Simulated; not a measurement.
input.yaml

```yaml
crystal:
  lattice:
    - [2.8638698864, 0.0, 0.0]
    - [-1.4319349432, 2.4801840748, 0.0]
    - [0.0, 0.0, 4.539994314]
  atoms:
    - { symbol: Ti, position: [0.3333333333, 0.6666666667, 0.25] }
    - { symbol: Ti, position: [0.6666666667, 0.3333333333, 0.75] }
hamiltonian:
  xc: lda
  pseudopotentials:
    kind: paw_fr
    paw:
      Ti: "pseudopotentials/Ti.paw"
basis:
  ecutwfc: 420
  fft_grid_basis: typed
kpoints:
  mp_grid: { grid: [13, 13, 7], shift: [0, 0, 0] }
magnetization:
  noncollinear: true
  spin_orbit: true
scf:
  occupations: { method: fermi_dirac, width: 0.1 }
```

Output

```
Warning: the record states the generating functional pbe (its physics header spells it `PBE`), which answers neither for hamiltonian.xc's functional nor for the lda family's — results may be inconsistent (PPs are generated against a specific XC)
Engine: dft, aarch64-unknown-linux-gnu
Pseudopotentials: kind: paw_fr
Pseudopotential: Ti, paw_fr, valence charge 12, recommended cutoff 420 eV (normal) 
Functional definition: SPW92
  exchange = slater_x
  correlation = pw_c
non-collinear run that drives no moment, with spin-orbit: no starting moment large enough to seed its density (crystal.atoms[].spin), no starting occupations that ask for one, no magnetisation constraint and no magnetic field, so the semilocal B_xc is pinned to zero
Crystal: 2 atoms, lattice volume = 32.247 Å³
Basis set: ecut = 420 eV, 615 PW (Γ)
Bands: 32, of which v1, the nominal top of the filled ones, is band 24 counted from 1 (23 counted from 0)
Symmetry: 24 space group operations + 24 with time reversal
Magnetic group: BNS 194.264 (UNI 1494), of the structure as read, at distance tolerance 3.2e-5 Å
k-points: 84 of 1183
Projection manifold: j_resolved (fully-relativistic pseudo-atomic orbitals)
Non-local potential: Ti, projectors of the file, l = 0: 3, l = 1: 4, l = 2: 6, l = 3: 2
PAW form: soft (Blöchl's): semilocal exchange-correlation on the pseudo side does not see the compensation charge
PAW frozen core: Ti, regenerated for the run's functional, and the local potential with it (the file was generated under x = pbe(κ = 0.804, μ = 0.2195149727645171), c = pbe(β = 0.06672455060314922))
PAW one-centre angular grid: Ti, 590 points (default); XC on 64 Gauss nodes
Initial density: superposition of atomic densities (chi_scale 0.1, normalization cell)
Initial wavefunctions: pseudopotential atomic-orbital guess
Functional: x = slater, c = lda
SCF iter   1: F=—  HF=-4901.159189 eV  |F-HF|=—  |Δ(HF+E_count)|=         —  Δρ=5.85e-2  dr2=1.11e0  dr2_m=0.00e0 (ungated)  ethr=3.10e-3  |M|=0.00e0 ∫|m|=0.00e0 μB  |m|>n=0.0e0 m-floor=0.0e0 τ_xc=0.0e0  β_m=0.30  ⟨swp⟩=4.9  Hψ=6415  notcnv=0
SCF iter   2: F=—  HF=-4900.907133 eV  |F-HF|=—  |Δ(HF+E_count)|=   2.52e-1  Δρ=3.63e-2  dr2=4.40e-1  dr2_m=0.00e0 (ungated)  ethr=3.10e-3  |M|=0.00e0 ∫|m|=0.00e0 μB  |m|>n=0.0e0 m-floor=0.0e0 τ_xc=0.0e0  β_m=0.52  ⟨swp⟩=2.2  Hψ=2188  notcnv=0
SCF iter   3: F=—  HF=-4900.766281 eV  |F-HF|=—  |Δ(HF+E_count)|=   1.41e-1  Δρ=5.70e-3  dr2=4.78e-3  dr2_m=0.00e0 (ungated)  ethr=1.83e-3  |M|=0.00e0 ∫|m|=0.00e0 μB  |m|>n=0.0e0 m-floor=0.0e0 τ_xc=0.0e0  β_m=0.68  ⟨swp⟩=3.0  Hψ=2641  notcnv=0
SCF iter   4: F=—  HF=-4900.767706 eV  |F-HF|=—  |Δ(HF+E_count)|=   1.43e-3  Δρ=1.09e-3  dr2=3.17e-4  dr2_m=0.00e0 (ungated)  ethr=1.99e-5  |M|=0.00e0 ∫|m|=0.00e0 μB  |m|>n=0.0e0 m-floor=0.0e0 τ_xc=0.0e0  β_m=0.70  ⟨swp⟩=2.0  Hψ=2780  notcnv=0
SCF iter   5: F=—  HF=-4900.767717 eV  |F-HF|=—  |Δ(HF+E_count)|=   1.11e-5  Δρ=1.92e-4  dr2=8.92e-6  dr2_m=0.00e0 (ungated)  ethr=1.32e-6  |M|=0.00e0 ∫|m|=0.00e0 μB  |m|>n=0.0e0 m-floor=0.0e0 τ_xc=0.0e0  β_m=0.72  ⟨swp⟩=3.0  Hψ=2773  notcnv=0
SCF iter   6: F=—  HF=-4900.767721 eV  |F-HF|=—  |Δ(HF+E_count)|=   4.15e-6  Δρ=8.72e-5  dr2=2.30e-6  dr2_m=0.00e0 (ungated)  ethr=3.72e-8  |M|=0.00e0 ∫|m|=0.00e0 μB  |m|>n=0.0e0 m-floor=0.0e0 τ_xc=0.0e0  β_m=0.84  ⟨swp⟩=1.9  Hψ=1827  notcnv=0
SCF iter   7: F=-4900.767721 eV  HF=-4900.767721 eV  |F-HF|=8.72e-10  |Δ(HF+E_count)|=   5.61e-7  Δρ=1.94e-6  dr2=9.42e-10  dr2_m=0.00e0 (ungated)  ethr=4.17e-10  |M|=0.00e0 ∫|m|=0.00e0 μB  |m|>n=0.0e0 m-floor=0.0e0 τ_xc=0.0e0  ⟨swp⟩=1.0  Hψ=4408  notcnv=0
SCF 1 converged in 7 iterations: F = -4900.767721 eV  dr2 = 9.42e-10
SCF converged after 7 iterations
Magnetization: |M| = 0.0000 μB,  M = (+0.0000, +0.0000, +0.0000) μB
Absolute magnetization: 0.0000 μB (∫|m|)
  site 0: m = (+0.0000, +0.0000, +0.0000) μB, |m| = 0.0000 μB  (R = 1.16 Å)
  site 1: m = (+0.0000, +0.0000, +0.0000) μB, |m| = 0.0000 μB  (R = 1.16 Å)
Free energy (F): -4900.767721 eV
Harris-Foulkes:  -4900.767721 eV  (|F-HF|=8.72e-10)
Internal energy: -4900.693805 eV  (E = F + TS)
E sigma→0 (E₀):  -4900.730763 eV
Entropy (-TS):   -0.073916 eV (-36.958 meV/atom)
Fermi energy:    14.245414 eV
--- Per-component energies (eV) ---
  E_band       = -286.153475
  E_kinetic    = 548.274594
  E_local      = -1551.712450  (includes V_loc(G=0)·N_el)
  E_nonlocal   = 24.501059
  E_hartree    = 640.827405
  E_xc         = -194.314606
  E_vxc        = -244.580382  (∫ρ·V_xc dr)
  E_paw        = -1998.687919  (= ΣΔE_a)
  E_vpaw       = -344.292642  (= ΣTr[D̂ρ^β])
  E_aug_tail   = 0.000205  (compensation charges beyond the density's cutoff)
  E_ewald      = -2370.236037
  E_core_change = 0.653944  (= ΣΔE_core)
  E_smearing   = -0.073916  (= −TS)
  E_closure    = -0.000000  (closes the sum)
  Σ components = -4900.767721   (vs F -4900.767721, Δ=0.00e0)
```

Timing: a run of the calculation behind this (2 atoms in its input) took 6 s of wall time on 4 threads (processor not recorded). The program was a development build.
